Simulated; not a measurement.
LaYN2 as one 8-atom ordering (Pmc2_1) on the wurtzite lattice at its r2SCAN geometry, run in a plane-wave code at 2 levels of theory. The cell comes from a prototype generator: it can be a known phase or a hypothetical one. No magnetic order is allowed.

The PBE+SOC input:
```yaml
crystal:
  lattice:
    - [4.056621644, 0.0, 0.0]
    - [0.0, 7.18702999, 0.0]
    - [0.0, 0.0, 5.3470570973]
  atoms:
    - { symbol: "Y", position: [0.0, 0.3417954713, 0.0344495888] }
    - { symbol: La, position: [0.5, 0.8297182049, 0.0419492459] }
    - { symbol: La, position: [0.5, 0.1702817951, 0.5419492459] }
    - { symbol: "Y", position: [0.0, 0.6582045287, 0.5344495888] }
    - { symbol: "N", position: [0.0, 0.3456408106, 0.6000226015] }
    - { symbol: "N", position: [0.5, 0.8171072805, 0.5735785638] }
    - { symbol: "N", position: [0.5, 0.1828927195, 0.0735785638] }
    - { symbol: "N", position: [0.0, 0.6543591894, 0.1000226015] }
kpoints:
  mp_grid: { grid: [6, 4, 6] }
  band_path:
    path:
      - [0.0, 0.0, 0.0]
      - [0.5, 0.0, 0.0]
      - [0.5, 0.5, 0.0]
      - [0.0, 0.5, 0.0]
      - [0.0, 0.0, 0.5]
      - [0.5, 0.0, 0.5]
      - [0.5, 0.5, 0.5]
      - [0.0, 0.5, 0.5]
    npoints: 1
hamiltonian:
  xc: pbe
scf:
  occupations: { method: fixed }
  n_extra_bands: 12
magnetization:
  noncollinear: true
  spin_orbit: true
output:
  forces: true
  stress: true
  eigenvalues: true
```

Main results, then, where recorded, the levels near the gap in eV from the Fermi energy (columns number the bands from 0), one row a point of the path (Γ, X, S, Y, Z, U, R, T):
```
Crystal: 8 atoms, lattice volume = 155.894 Å³
Symmetry: 4 space group operations + 4 with time reversal
Magnetic group: BNS 26.67 (UNI 165)
```
```
Basis set: ecut = 420 eV, 3041 PW (Γ)
Bands: 76, of which v1, the nominal top of the filled ones, is band 64 counted from 1 (63 counted from 0)
k-points: 48 of 144 (time reversal used)
Free energy (F): -21756.937395 eV
Fermi energy:    9.504099 eV
--- Forces (eV/Å), atoms counted from 1 ---
  atom   1  Y       0.00000      0.00222    -0.01844
  atom   2  La      0.00000    -0.00733    -0.03627
  atom   3  La      0.00000      0.00733    -0.03627
  atom   4  Y       0.00000    -0.00222    -0.01844
  atom   5  N       0.00000    -0.03904      0.02588
  atom   6  N       0.00000      0.03797      0.02884
  atom   7  N       0.00000    -0.03797      0.02884
  atom   8  N       0.00000      0.03904      0.02588
--- Stress (GPa, compression-positive) ---
        0.485258       0.000000       0.000000
        0.000000       0.461848       0.000000
        0.000000       0.000000       0.684624
  P = ⅓ Tr σ = 0.5439 GPa (5.439 kbar)
```
```tsv
band_56	band_57	band_58	band_59	band_60	band_61	band_62	band_63	band_64	band_65	band_66	band_67	band_68	band_69
-0.872	-0.872	-0.536	-0.536	-0.390	-0.390	-0.095	-0.095	1.539	1.539	2.151	2.151	2.640	2.640
-0.643	-0.643	-0.427	-0.427	-0.354	-0.354	-0.123	-0.123	1.661	1.661	1.737	1.737	2.192	2.192
-0.610	-0.610	-0.530	-0.530	-0.244	-0.244	0.000	0.000	1.874	1.874	2.326	2.326	2.439	2.439
-1.109	-1.109	-1.040	-1.040	-0.448	-0.448	-0.144	-0.144	2.143	2.143	2.385	2.385	2.678	2.678
-1.433	-1.433	-1.433	-1.433	-0.803	-0.803	-0.803	-0.803	2.550	2.550	2.550	2.550	3.400	3.400
-0.849	-0.849	-0.849	-0.849	-0.687	-0.687	-0.687	-0.687	2.524	2.524	2.524	2.524	2.840	2.840
-0.919	-0.919	-0.919	-0.919	-0.423	-0.423	-0.423	-0.423	2.775	2.775	2.775	2.775	3.077	3.077
-1.531	-1.531	-1.531	-1.531	-1.379	-1.379	-1.379	-1.379	2.859	2.859	2.859	2.859	3.666	3.666
```

PBE+SOC gives an indirect gap of 1.54 eV, from S to Γ; the least direct gap is 1.63 eV at Γ.

r2SCAN. Against the first input these blocks differ (the band path and keys that only write files left aside):
```yaml
hamiltonian:
  xc: r2scan
scf:
  occupations: { method: fixed }
  n_extra_bands: 6
```
(magnetization left out)

```
Basis set: ecut = 500 eV, 3959 PW (Γ)
Bands: 38, of which v1, the nominal top of the filled ones, is band 32 counted from 1 (31 counted from 0)
k-points: 48 of 144 (time reversal used)
Free energy (F): -21801.197681 eV
Fermi energy:    9.340087 eV
--- Forces (eV/Å), atoms counted from 1 ---
  atom   1  Y       0.00000      0.00239    -0.00038
  atom   2  La      0.00000    -0.00524    -0.00060
  atom   3  La      0.00000      0.00524    -0.00060
  atom   4  Y       0.00000    -0.00239    -0.00038
  atom   5  N       0.00000    -0.00279    -0.00128
  atom   6  N       0.00000      0.00346      0.00227
  atom   7  N       0.00000    -0.00346      0.00227
  atom   8  N       0.00000      0.00279    -0.00128
--- Stress (GPa, compression-positive) ---
       -0.011978       0.000000       0.000000
        0.000000      -0.003221       0.000000
        0.000000       0.000000      -0.021604
  P = ⅓ Tr σ = -0.0123 GPa (-0.123 kbar)
```
```tsv
band_28	band_29	band_30	band_31	band_32	band_33	band_34
-0.855	-0.488	-0.385	-0.052	1.920	2.513	3.066
-0.596	-0.397	-0.316	-0.112	1.999	2.095	2.527
-0.569	-0.505	-0.171	0.000	2.214	2.737	2.846
-1.099	-1.036	-0.418	-0.099	2.509	2.766	3.127
-1.429	-1.429	-0.784	-0.784	2.938	2.938	3.856
-0.759	-0.759	-0.714	-0.714	2.889	2.889	3.247
-0.892	-0.892	-0.391	-0.391	3.150	3.150	3.530
-1.542	-1.542	-1.379	-1.379	3.274	3.274	4.249
```

With r2SCAN the valence top lies at S and the conduction bottom at Γ, 1.92 eV higher; the smallest vertical gap, at Γ, is 1.97 eV. The mean stress is close to zero (-0.01 GPa).

Totals of different functionals, or with and without spin-orbit coupling, can't be compared.

Only the levels marked +SOC include spin-orbit coupling.

Time and hardware: 5 timed runs behind this (inputs of 8 atoms) took 21 s to 2 min of wall time each (median 88 s), on 4 threads of Arm Neoverse V1. Among them: PBE band structure, 21 s; r2SCAN single point, 23 s; PBE relaxation, 1.9 min; r2SCAN relaxation, 2 min. Launch command: `dft run input.yaml --threads 4 --pin off --max-ram 6451MiB --backend cpu --events-out ev --progress --plain --runs-dir out`. Each time covers all that its run computed. The hosts were shared, so the times are rough. The program was a development build.
